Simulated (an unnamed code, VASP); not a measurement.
## Cross-check of SiGe2 between VASP and the unnamed code

One calculation is typed for both programs; each brings its own data sets. How far apart do they land? The cell is generated by rule, not measured, and may not be a known phase. The cell is taken from a series of runs on this material, whose earlier steps may have relaxed, scaled, displaced or heated it; both programs get it as it stands.

Method: plane waves, with VASP 6.6.1 beside it; r2SCAN, in the unnamed code.

The structure was built from a prototype and need not be the compound's stable phase.

### 1. Starting point

The structure is tetragonal, space group I4_1/amd (No. 141). The conventional cell has a = 7.478 Å, b = 7.478 Å, c = 10.576 Å, α = 90.00°, β = 90.00°, γ = 90.00°. Nearest to Si lie 4 Ge at 2.38 to 2.55 Å. Nearest to Ge lie 2 Si at 2.38 to 2.55 Å. Farther neighbours are not listed.

Coordinates:

```xyz
12
Lattice="5.2880 5.2880 0.0000 5.2880 0.0000 5.2880 5.2880 0.0000 -5.2880" Properties=species:S:1:pos:R:3 pbc="T T T"
Si    5.2880    0.3973    0.0000
Si    5.2880    4.8907    0.0000
Si    7.9320    2.2467   -2.6440
Si    7.9320    3.0413    2.6440
Ge    6.2939    1.7222   -4.2821
Ge    6.9261    0.9218    1.6381
Ge    8.9379    4.3662   -3.6499
Ge    9.5701    3.5658    1.0059
Ge    9.5701    1.7222   -1.0059
Ge    3.6499    0.9218   -1.6381
Ge    6.9261    4.3662   -1.6381
Ge   11.5819    3.5658   -1.0059
```

### 2. VASP: single point, r2SCAN

A single point takes one fixed geometry, so differences don't come from the geometry; what else differs is listed under the comparison.

Lines of VASP's logs that name or quote its potential files are left out.

The input, INCAR:

```
SYSTEM = SiGe2
PREC = Accurate
ENCUT = 550
EDIFF = 1E-06
NELM = 120
ISMEAR = 1
SIGMA = 0.2
LREAL = .FALSE.
ALGO = Normal
METAGGA = R2SCAN
LASPH = .TRUE.
NBANDS = 79
LORBIT = 11
LWAVE = .FALSE.
LCHARG = .FALSE.
ISIF = 2
GGA_COMPAT = .FALSE.
LMIXTAU = .TRUE.
KPAR = 2
```

The input, POSCAR:

```
SiGe2
1.0
    5.2880224348      5.2880224348      0.0000000000
    5.2880224348      0.0000000000      5.2880224348
    5.2880224348      0.0000000000     -5.2880224348
Si Ge
4 8
Direct
    0.0751303914      0.4624348042      0.4624348042
    0.9248696084      0.0375651958      0.0375651957
    0.4248696084      0.2875651958      0.7875651957
    0.5751303914      0.7124348042      0.2124348042
    0.3256803849      0.0273829265      0.8371598075
    0.1743196149      0.7226170734      0.4128401925
    0.8256803849      0.0871598075      0.7773829266
    0.6743196149      0.6628401925      0.4726170734
    0.3256803849      0.6469366885      0.8371598075
    0.1743196149      0.1030633115      0.4128401925
    0.8256803849      0.0871598075      0.3969366884
    0.6743196149      0.6628401925      0.8530633115
```

The input, KPOINTS:

```
Automatic mesh
0
Gamma
8 8 8
0 0 0
```

Potentials, in the order of the species: Si and Ge_d (PBE family, release 64).

On the command line:

```bash
mpirun -np 2 vasp_std
```

Numbers of over 12 decimals in the logs are rounded to 6 here.

The log of the run:

```text
[banner, memory and clock lines left out]
running    2 mpi-ranks, on    1 nodes
 distrk:  each k-point on    1 cores,    2 groups
 distr:  one band on    1 cores,    1 groups

 POSCAR found type information on POSCAR SiGe
 POSCAR found :  2 types and      12 ions
|                                                                             |
|               ----> ADVICE to this user running VASP <----                  |
|                                                                             |
|     You enforced a specific xc type in the INCAR file but a different       |
|     [... a line on the potential file left out ...]
|     I HOPE YOU KNOW WHAT YOU ARE DOING!                                     |
|                                                                             |

 LDA part: xc-table for (None), standard interpolation
 POSCAR, INCAR and KPOINTS ok, starting setup
 FFT: planning ... GRIDC
 FFT: planning ... GRID_SOFT
 FFT: planning ... GRID
 WAVECAR not read
 entering main loop
       N       E                     dE             d eps       ncg     rms          rms(c)
DAV:   1     0.164782629502E+04    0.16478E+04   -0.59155E+04 11929   0.394E+03
DAV:   2     0.205864895789E+03   -0.14420E+04   -0.13793E+04  9322   0.121E+03
DAV:   3    -0.117317811553E+03   -0.32318E+03   -0.30691E+03  9760   0.268E+02
DAV:   4    -0.151398733704E+03   -0.34081E+02   -0.32948E+02 11069   0.928E+01
DAV:   5    -0.152796568364E+03   -0.13978E+01   -0.13834E+01 10596   0.205E+01    0.892E+00
DAV:   6    -0.144302808376E+03    0.84938E+01   -0.21106E+00 10411   0.118E+01    0.529E+00
DAV:   7    -0.133242480847E+03    0.11060E+02   -0.30128E+00 10086   0.791E+00    0.194E+00
DAV:   8    -0.135568099994E+03   -0.23256E+01   -0.57543E-01 10154   0.350E+00    0.148E+00
DAV:   9    -0.137338861566E+03   -0.17708E+01   -0.41921E-01 10475   0.229E+00    0.563E-01
DAV:  10    -0.139026775445E+03   -0.16879E+01   -0.10333E+00  9546   0.393E+00    0.431E-01
DAV:  11    -0.138917629459E+03    0.10915E+00   -0.96255E-02 11722   0.117E+00    0.441E-01
DAV:  12    -0.138927503201E+03   -0.98737E-02   -0.67276E-03 10678   0.327E-01    0.550E-01
DAV:  13    -0.139009873829E+03   -0.82371E-01   -0.44794E-02 11539   0.997E-01    0.241E-01
DAV:  14    -0.139032436721E+03   -0.22563E-01   -0.13551E-02 11071   0.473E-01    0.247E-01
[...]
DAV:  18    -0.139038173746E+03   -0.16053E-02   -0.63614E-04 10372   0.111E-01    0.125E-01
DAV:  19    -0.139040092987E+03   -0.19192E-02   -0.16558E-03  9646   0.155E-01    0.952E-02
DAV:  20    -0.139040173113E+03   -0.80126E-04   -0.18628E-04 11596   0.532E-02    0.887E-02
DAV:  21    -0.139040137477E+03    0.35636E-04   -0.26069E-05 10676   0.310E-02    0.759E-02
DAV:  22    -0.139040173339E+03   -0.35861E-04   -0.65468E-06  7782   0.103E-02    0.666E-02
DAV:  23    -0.139040194066E+03   -0.20728E-04   -0.82680E-06  7678   0.105E-02    0.490E-02
DAV:  24    -0.139040195511E+03   -0.14441E-05   -0.27517E-06  8142   0.860E-03    0.402E-02
DAV:  25    -0.139040195010E+03    0.50080E-06   -0.10111E-06  5900   0.496E-03
   1 F= -.13904020E+03 E0= -.13903969E+03  d E =-.150042E-02
```

From OUTCAR (step 2):

```text
ion  position               nearest neighbor table
   1  0.075  0.462  0.462-   6 2.38  10 2.38   8 2.55  12 2.55
   2  0.925  0.038  0.038-   7 2.38  11 2.38   5 2.55   9 2.55
   3  0.425  0.288  0.788-   9 2.38   5 2.38  11 2.55   7 2.55
   4  0.575  0.712  0.212-  12 2.38   8 2.38  10 2.55   6 2.55
   5  0.326  0.027  0.837-   3 2.38   2 2.55  12 2.73   8 2.73   9 2.85
   6  0.174  0.723  0.413-   1 2.38   4 2.55   7 2.73  11 2.73  10 2.85
   7  0.826  0.087  0.777-   2 2.38   3 2.55  10 2.73   6 2.73  11 2.85
   8  0.674  0.663  0.473-   4 2.38   1 2.55   5 2.73   9 2.73  12 2.85
   9  0.326  0.647  0.837-   3 2.38   2 2.55  12 2.73   8 2.73   5 2.85
  10  0.174  0.103  0.413-   1 2.38   4 2.55   7 2.73  11 2.73   6 2.85
  11  0.826  0.087  0.397-   2 2.38   3 2.55  10 2.73   6 2.73   7 2.85
  12  0.674  0.663  0.853-   4 2.38   1 2.55   5 2.73   9 2.73   8 2.85

  LATTYP: Found a face centered cubic cell.
 ALAT       =    10.5760448696

 Subroutine GETGRP returns: Found 16 space group operations
 (whereof  4 operations were pure point group operations)

The static configuration has the point symmetry C_2v.
 The point group associated with its full space group is D_4h.

 Found     59 irreducible k-points:

   k-points           NKPTS =     59   k-points in BZ     NKDIM =     59   number of bands    NBANDS=     79

   dimension x,y,z NGX =    60 NGY =   60 NGZ =   60
   dimension x,y,z NGXF=   120 NGYF=  120 NGZF=  120

   ENCUT  =  550.0 eV  40.42 Ry    6.36 a.u.  14.30 14.30 14.30*2*pi/ulx,y,z

   NELECT =     128.0000    total number of electrons

 k-points in reciprocal lattice and weights: Automatic mesh
   0.00000000  0.00000000  0.00000000       0.002
   0.12500000  0.00000000  0.00000000       0.004
   0.12500000  0.12500000  0.12500000       0.008
   0.25000000  0.00000000  0.00000000       0.004
   0.25000000  0.25000000  0.25000000       0.008
   0.37500000  0.00000000  0.00000000       0.004
   0.37500000  0.37500000  0.37500000       0.008
   0.50000000  0.00000000  0.00000000       0.002
   0.50000000  0.50000000  0.50000000       0.004
[...]
-0.25000000  0.25000000  0.25000000       0.008
   0.25000000  0.50000000  0.50000000       0.004

 average (electrostatic) potential at core
       1 -88.8400       2 -88.8400       3 -88.8400       4 -88.8400       5 -80.1967
       6 -80.1967       7 -80.1967       8 -80.1967       9 -80.1967      10 -80.1967
      11 -80.1967      12 -80.1967

 E-fermi :   4.1818

 k-point     1 :       0.0000    0.0000    0.0000
  band No.  band energies     occupation
    ...
     59       2.1673      2.00000
     60       3.5177      2.00003
     61       3.5177      2.00003
     62       3.7361      2.00714
     63       3.7361      2.00714
     64       4.2454      0.49064
     65       4.5969     -0.01244
     66       5.2350     -0.00000
     67       5.4228     -0.00000
     68       5.5317     -0.00000
    ...

 k-point     2 :       0.1250    0.0000    0.0000
  band No.  band energies     occupation
    ...
     60       3.2750      2.00000
     61       3.2750      2.00000
     62       3.6606      2.00142
     63       3.6606      2.00142
     64       4.0698      1.80239
     65       4.5600     -0.02239
     66       4.7910     -0.00014
     67       5.5603     -0.00000
     68       5.9701     -0.00000
     69       5.9701     -0.00000
    ...

 k-point     3 :       0.1250    0.1250    0.1250
  band No.  band energies     occupation
    ...
     59       2.6495      2.00000
     60       2.6953      2.00000
     61       3.1263      2.00000
     62       3.2570      2.00000
     63       3.3312      2.00000
     64       4.9813     -0.00000
     65       5.1380     -0.00000
     66       5.2315     -0.00000
     67       5.4674     -0.00000
     68       5.5213     -0.00000
    ...

  Total        0.5351188    -19.3703840      0.5351188     -0.0000000      0.0000000      0.0000000
  in kB        2.8990179   -104.9394900      2.8990179     -0.0000000      0.0000000      0.0000000
  external PRESSURE =     -33.0471514 kB  Pullay stress =       0.0000000 kB

  energy-cutoff  :      550.00
  volume of cell :      295.74
      direct lattice vectors                 reciprocal lattice vectors
     5.288022435  5.288022435  0.000000000     0.000000000  0.189106611  0.000000000
     5.288022435  0.000000000  5.288022435     0.094553305 -0.094553305  0.094553305
     5.288022435  0.000000000 -5.288022435     0.094553305 -0.094553305 -0.094553305

 POSITION                                       TOTAL-FORCE (eV/Angst)
 -----------------------------------------------------------------------------------
      5.28802      0.39729      0.00000        -0.000000     -1.465867     -0.000000
      5.28802      4.89073      0.00000         0.000000      1.465867     -0.000000
      7.93203      2.24672     -2.64401         0.000000      1.465867     -0.000000
      7.93203      3.04130      2.64401        -0.000000     -1.465867     -0.000000
      6.29393      1.72221     -4.28212        -0.340589      0.190757     -0.340589
      6.92613      0.92181      1.63811         0.340589     -0.190757      0.340589
      8.93794      4.36622     -3.64992        -0.340589      0.190757      0.340589
      9.57014      3.56582      1.00590         0.340589     -0.190757     -0.340589
      9.57014      1.72221     -1.00590         0.340589      0.190757      0.340589
      3.64992      0.92181     -1.63811        -0.340589     -0.190757     -0.340589
      6.92613      4.36622     -1.63811         0.340589      0.190757     -0.340589
     11.58195      3.56582     -1.00590        -0.340589     -0.190757      0.340589
 -----------------------------------------------------------------------------------
    total drift:                                0.000001      0.000001      0.000002

  FREE ENERGIE OF THE ION-ELECTRON SYSTEM (eV)
  ---------------------------------------------------
  free  energy   TOTEN  =      -139.0401950098 eV

  energy  without entropy=     -139.0386945850  energy(sigma->0) =     -139.03969487

 total charge
# of ion       s       p       d       tot
------------------------------------------
    1        0.792   0.817   0.000   1.610
    2        0.792   0.817   0.000   1.610
    3        0.792   0.817   0.000   1.610
    4        0.792   0.817   0.000   1.610
    5        1.168   1.101  10.016  12.285
    6        1.168   1.101  10.016  12.285
    7        1.168   1.101  10.016  12.285
    8        1.168   1.101  10.016  12.285
    9        1.168   1.101  10.016  12.285
   10        1.168   1.101  10.016  12.285
   11        1.168   1.101  10.016  12.285
   12        1.168   1.101  10.016  12.285
--------------------------------------------------
tot         12.511  12.075  80.130 104.715

[... 3 further parts left out ...]
```

The run ends at a pressure of -3.30 GPa, with forces up to 1.5 eV/Å.

[end of part 1 of 2]

[Lines on the potential files, build, host, timing and source positions are cut from VASP's logs without a mark.]

[Logs are printed without paths, hosts, clocks, repeated set-up lines and the standing remarks that a program may print on its own settings, such as how far it seeks lower states.]

[Hosts, paths, dates, database ids (printed as entryN), source tags and the programs' standing remarks are cut or masked in the printed files.]

[VASP runs that did not converge can be left out without a line of their own.]
